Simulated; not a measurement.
Geometry optimisation: input, command and trajectory.

```yaml
crystal:
  lattice:
    - [0.0, 4.3508011384, 4.3508011384]
    - [4.3508011384, 0.0, 4.3508011384]
    - [4.3508011384, 4.3508011384, 0.0]
  atoms:
    - { symbol: Ta, position: [0.0, 0.0, 0.0] }
    - { symbol: I, position: [0.5, 0.5, 0.5] }
    - { symbol: I, position: [0.25, 0.25, 0.25] }
    - { symbol: I, position: [0.75, 0.75, 0.75] }
basis:
  ecutwfc: 420
kpoints:
  mp_grid: { grid: [4, 4, 4] }
hamiltonian:
  xc: pbe
scf:
  occupations: { method: gaussian, width: 0.1 }
  lower_state_search: "off"
output:
  forces: true
  stress: true
  eigenvalues: true
relax:
  adjacent_minimum: "off"
  f_tol: 0.04
  max_steps: 70
  cell: { stress_tol: 0.4 }
```

```bash
dft run input.yaml --threads 1 --pin off --max-ram 2560MiB --backend cpu --events-out ev --progress --plain --runs-dir out
```

Theory: DFT PBE, scalar-relativistic, plane waves, PAW.

Of 7 frames 7 are shown, positions in Å and forces in eV/Å; the SCF threshold varies from step to step. Steps run on the plane waves of an earlier cell, with a Pulay correction in the pressure. The basis is chosen afresh for the last frame, the zero of the energies, and at times for earlier ones too; energy and pressure step there, also at an unchanged geometry.

```xyz
4
Lattice="0.0000 4.3508 4.3508 4.3508 0.0000 4.3508 4.3508 4.3508 0.0000" Properties=species:S:1:pos:R:3:forces:R:3 pbc="T T T" step=1 free_energy_over_end_meV_per_atom=525.74 pressure_GPa=-7.55
Ta    0.0000    0.0000    0.0000    0.0000    0.0000    0.0000
I     4.3508    4.3508    4.3508    0.0000    0.0000    0.0000
I     2.1754    2.1754    2.1754    0.0000    0.0000    0.0000
I     6.5262    6.5262    6.5262    0.0000    0.0000    0.0000
4
Lattice="0.0000 4.1387 4.1387 4.1387 0.0000 4.1387 4.1387 4.1387 0.0000" Properties=species:S:1:pos:R:3:forces:R:3 pbc="T T T" step=2 free_energy_over_end_meV_per_atom=254.63 pressure_GPa=-7.29
Ta    0.0000    0.0000    0.0000    0.0000    0.0000    0.0000
I     4.1387    4.1387    4.1387    0.0000    0.0000    0.0000
I     2.0694    2.0694    2.0694    0.0000    0.0000    0.0000
I     6.2080    6.2080    6.2080    0.0000    0.0000    0.0000
4
Lattice="0.0000 3.9266 3.9266 3.9266 0.0000 3.9266 3.9266 3.9266 0.0000" Properties=species:S:1:pos:R:3:forces:R:3 pbc="T T T" step=3 free_energy_over_end_meV_per_atom=52.36 pressure_GPa=-4.58
Ta    0.0000    0.0000    0.0000    0.0000    0.0000    0.0000
I     3.9266    3.9266    3.9266    0.0000    0.0000    0.0000
I     1.9633    1.9633    1.9633    0.0000    0.0000    0.0000
I     5.8899    5.8899    5.8899    0.0000    0.0000    0.0000
4
Lattice="0.0000 3.7145 3.7145 3.7145 0.0000 3.7145 3.7145 3.7145 0.0000" Properties=species:S:1:pos:R:3:forces:R:3 pbc="T T T" step=4 free_energy_over_end_meV_per_atom=11.12 pressure_GPa=3.00
Ta    0.0000    0.0000    0.0000    0.0000    0.0000    0.0000
I     3.7145    3.7145    3.7145    0.0000    0.0000    0.0000
I     1.8572    1.8572    1.8572    0.0000    0.0000    0.0000
I     5.5717    5.5717    5.5717    0.0000    0.0000    0.0000
4
Lattice="0.0000 3.7929 3.7929 3.7929 0.0000 3.7929 3.7929 3.7929 0.0000" Properties=species:S:1:pos:R:3:forces:R:3 pbc="T T T" step=5 free_energy_over_end_meV_per_atom=-0.31 pressure_GPa=-0.57
Ta    0.0000    0.0000    0.0000    0.0000    0.0000    0.0000
I     3.7929    3.7929    3.7929    0.0000    0.0000    0.0000
I     1.8964    1.8964    1.8964    0.0000    0.0000    0.0000
I     5.6893    5.6893    5.6893    0.0000    0.0000    0.0000
4
Lattice="0.0000 3.7798 3.7798 3.7798 0.0000 3.7798 3.7798 3.7798 0.0000" Properties=species:S:1:pos:R:3:forces:R:3 pbc="T T T" step=6 free_energy_over_end_meV_per_atom=-0.89 pressure_GPa=-0.04
Ta    0.0000    0.0000    0.0000    0.0000    0.0000    0.0000
I     3.7798    3.7798    3.7798    0.0000    0.0000    0.0000
I     1.8899    1.8899    1.8899    0.0000    0.0000    0.0000
I     5.6697    5.6697    5.6697    0.0000    0.0000    0.0000
4
Lattice="0.0000 3.7798 3.7798 3.7798 0.0000 3.7798 3.7798 3.7798 0.0000" Properties=species:S:1:pos:R:3:forces:R:3 pbc="T T T" step=7 free_energy_over_end_meV_per_atom=0.00 pressure_GPa=-0.07
Ta    0.0000    0.0000    0.0000    0.0000    0.0000    0.0000
I     3.7798    3.7798    3.7798    0.0000    0.0000    0.0000
I     1.8899    1.8899    1.8899    0.0000    0.0000    0.0000
I     5.6697    5.6697    5.6697    0.0000    0.0000    0.0000
```

The start puts this composition into another compound's structure type, which needn't suit it. The cell shrinks from 41.2 to 27.0 Å³ an atom, so the end can be far from any stable crystal. At the end the space group is Fm-3m (tolerance 0.05 Å).

It took 24 s on 1 thread of Arm Neoverse V1 (shared host), peak memory 0.41 GiB.

The k mesh is coarse. Spin–orbit coupling is left out, which can shift energies with elements as heavy as these.